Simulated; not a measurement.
GaBSb2, ordered on the zincblende lattice (R3m) with 8 atoms a cell: a relaxation of cell and atoms in a PAW code (r2SCAN). It starts from the PBE minimum.

Input (YAML):
```yaml
crystal:
  lattice:
    - [2.0245541124, 1.1688768618, 13.4349246156]
    - [-2.0245541124, 1.1688768618, 13.4349246156]
    - [0.0, -2.3377537236, 13.4349246156]
  atoms:
    - { symbol: B, position: [0.9958340931, -0.0041659069, -0.0041659069] }
    - { symbol: B, position: [0.2551770371, 0.2551770371, 0.2551770371] }
    - { symbol: Ga, position: [0.505113301, 0.505113301, 0.505113301] }
    - { symbol: Ga, position: [0.746084161, 0.746084161, 0.746084161] }
    - { symbol: Sb, position: [0.312022035, 0.312022035, 0.312022035] }
    - { symbol: Sb, position: [0.5713025465, 0.5713025465, 0.5713025465] }
    - { symbol: Sb, position: [0.8116896606, 0.8116896606, 0.8116896606] }
    - { symbol: Sb, position: [0.0527771657, 0.0527771657, 0.0527771657] }
kpoints:
  mp_grid: { grid: [6, 6, 6] }
hamiltonian:
  xc: r2scan
scf:
  occupations: { method: fermi_dirac, width: 0.02 }
relax:
  f_tol: 0.005
  cell: {}
```

Command: `dft run input.yaml --threads 4 --pin off --max-ram 6451MiB --backend cpu --events-out ev --progress --plain --runs-dir out`.

Question: What wall time did it need on 4 threads of Arm Neoverse V1, with other jobs on the host, and what peak of host memory did it reach?

Answer: About 100 s, with a peak of 1 GiB.

Output, abridged:
```
Functional definition: r2SCAN
Crystal: 8 atoms, lattice volume = 190.759 Å³
Basis set: ecut = 500 eV, 4879 PW (Γ), FFT grids on a1−a3, a2−a3, a3
Bands: 56, of which v1, the nominal top of the filled ones, is band 46 counted from 1 (45 counted from 0)
Symmetry: 6 space group operations
Space group: R3m (ITA 160)
k-points: 32 of 216 (time reversal used)
relax step 1: F+E_penalty+E_count = -33888.43232791 eV  max|allowed force component| = 1.781e-1 eV/Å  Δτ_max = 0.0000 Å  P = -1.668 GPa  Ω = 190.759 Å³
relax step 2: F+E_penalty+E_count = -33888.44991729 eV  max|allowed force component| = 1.390e-1 eV/Å  Δτ_max = 0.0372 Å  P = +1.054 GPa  Ω = 183.655 Å³
relax step 3: F+E_penalty+E_count = -33888.46107728 eV  max|allowed force component| = 3.031e-2 eV/Å  Δτ_max = 0.0173 Å  P = -0.040 GPa  Ω = 186.308 Å³
relax step 4: F+E_penalty+E_count = -33888.46103125 eV  max|allowed force component| = 4.622e-2 eV/Å  Δτ_max = 0.0062 Å  P = -0.017 GPa  Ω = 186.258 Å³  (rejected)
relax step 5: F+E_penalty+E_count = -33888.46118713 eV  max|allowed force component| = 6.550e-4 eV/Å  Δτ_max = 0.0025 Å  P = -0.000 GPa  Ω = 186.215 Å³
relax step 6: F+E_penalty+E_count = -33888.46055100 eV  max|allowed force component| = 6.787e-4 eV/Å  Δτ_max = 0.0000 Å  P = -0.004 GPa  Ω = 186.215 Å³  (SCF on a basis re-selected at this cell)
SCF converged after 7 iterations
Free energy (F): -33888.460551 eV
Internal energy: -33888.459885 eV  (E = F + TS)
E sigma→0 (E₀):  -33888.460218 eV
Entropy (-TS):   -0.000666 eV (-0.083 meV/atom)
Fermi energy:    9.185404 eV
--- Per-component energies (eV) ---
  E_band       = -873.818750
  E_kinetic    = 1144.931398
  E_local      = -11503.324740
  E_nonlocal   = 2333.140047
  E_hartree    = 5306.562329
  E_xc         = -693.581738
  E_vxc        = -607.330446
  E_paw        = -22580.268754
  E_vpaw       = -2891.651208
  E_vtau       = 37.291614
  E_ewald      = -7896.599464
  E_core_change = 0.681124
  E_smearing   = -0.000666
--- Stress (GPa, compression-positive) ---
       -0.003140       0.000000       0.000000
        0.000000      -0.003140       0.000000
        0.000000       0.000000      -0.004406
  P = ⅓ Tr σ = -0.0036 GPa (-0.036 kbar)
--- Relaxed structure (5 steps of the walk, 4 accepted, 1 SCFs on fresh bases) ---
  F+E_penalty+E_count = -33888.46055100 eV   max|allowed force component| = 6.787e-4 eV/Å
  cell:  # Å, volume = 186.2151 Å³
    - [2.011566, 1.161378, 13.284826]
    - [-2.011566, 1.161378, 13.284826]
    - [0.000000, -2.322756, 13.284826]
  atoms:
    - { symbol: B, position: [0.995924, -0.004076, -0.004076] }
    - { symbol: B, position: [0.254909, 0.254909, 0.254909] }
    - { symbol: Ga, position: [0.504868, 0.504868, 0.504868] }
    - { symbol: Ga, position: [0.746222, 0.746222, 0.746222] }
    - { symbol: Sb, position: [0.312087, 0.312087, 0.312087] }
    - { symbol: Sb, position: [0.570934, 0.570934, 0.570934] }
    - { symbol: Sb, position: [0.811775, 0.811775, 0.811775] }
    - { symbol: Sb, position: [0.053281, 0.053281, 0.053281] }
```

In 5 steps the volume changed by -2.4 %; between the first SCF and the last, each on a basis chosen for its cell, the energy fell by 3.5 meV an atom. At the end: the symmetry is R3m (No. 160, trigonal); conventional cell a = 4.023 Å, c = 39.854 Å, 23.28 Å³ an atom. Around B lie 4 Sb at 2.29–2.42 Å; around B lie 4 Sb at 2.28–2.42 Å; around Ga lie 4 Sb at 2.55–2.63 Å; around Ga lie 4 Sb at 2.55–2.61 Å; around Sb lie 4 B at 2.28–2.42 Å; around Sb lie 3 B at 2.42 Å and 1 Ga at 2.63 Å; around Sb lie 4 Ga at 2.55–2.61 Å; around Sb lie 1 B at 2.29 Å and 3 Ga at 2.55 Å.

Spin-unpolarised throughout. Whether this structure exists isn't addressed.
